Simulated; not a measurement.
# SnP3: from a trial structure to a relaxed crystal

These are results of an electronic-structure code, DFT r2SCAN, scalar-relativistic, plane waves, PAW, not measurements. Cutoff 500 eV, Γ-centred k mesh, Gaussian smearing, no spin polarisation in the final step.

The start puts SnP3 on the anti-Li3N structure type (P6/mmm, No. 191), with Sn in place of N, P in place of Li, at a guessed volume.

```
Sn P
1.0
     4.52347    0.00000    0.00000
    -2.26174    3.91744    0.00000
     0.00000    0.00000    4.77406
Sn P
1 3
Cartesian
  0.0000 0.0000 0.0000
  0.0000 0.0000 2.3870
  0.0000 2.6116 0.0000
  2.2617 1.3058 0.0000
```

Steps on the 6×6×4 mesh (4 atoms). 5 of 5 steps are shown, and the free energy counts from the last. Trial steps that were taken back and renewals of the plane-wave basis can be among the rows.

```csv
step,ΔF (meV/atom),V (Å³/atom),P (GPa)
1,145.5,21.15,14.10
2,4.2,24.29,1.74
3,0.6,24.81,0.41
4,0.4,24.98,0.01
5,0.0,24.98,0.01
```

A final relaxation ran on a 12×12×10 mesh. The relaxed crystal, P6/mmm (No. 191):

```cif
data_structure
_symmetry_space_group_name_H-M 'P6/mmm'
_symmetry_Int_Tables_number 191
_cell_length_a 4.7755
_cell_length_b 4.7755
_cell_length_c 5.0531
_cell_angle_alpha 90.000
_cell_angle_beta 90.000
_cell_angle_gamma 120.000
_cell_volume 99.80
loop_
_atom_site_label
_atom_site_type_symbol
_atom_site_symmetry_multiplicity
_atom_site_Wyckoff_symbol
_atom_site_fract_x
_atom_site_fract_y
_atom_site_fract_z
_atom_site_occupancy
Sn1 Sn 1 a 0.00000 0.00000 0.00000 1
P1 P 1 b 0.00000 0.00000 0.50000 1
P2 P 2 c 0.33333 0.66667 0.00000 1
```

```yaml
Volume_per_atom: 24.95 Å³
Density: 3.52 g/cm³
Energy_over_the_elements: 1.27 eV/atom
Gap_on_the_12×12×10_mesh: 0 eV (a metal)
```

Energies over the elements count from the elements' standard structures at the same level, with no empirical corrections.

The final run used a 12×12×10 mesh on its 4-atom cell and 0.10 eV smearing. The k mesh leaves about 4 meV/atom of noise in metals.

Symmetry constrained the relaxation, so the result can be a saddle point.

Cost: 3 runs of about 1.8 core-minutes in all, on Intel Xeon Platinum 8488C (Sapphire Rapids) (shared hosts).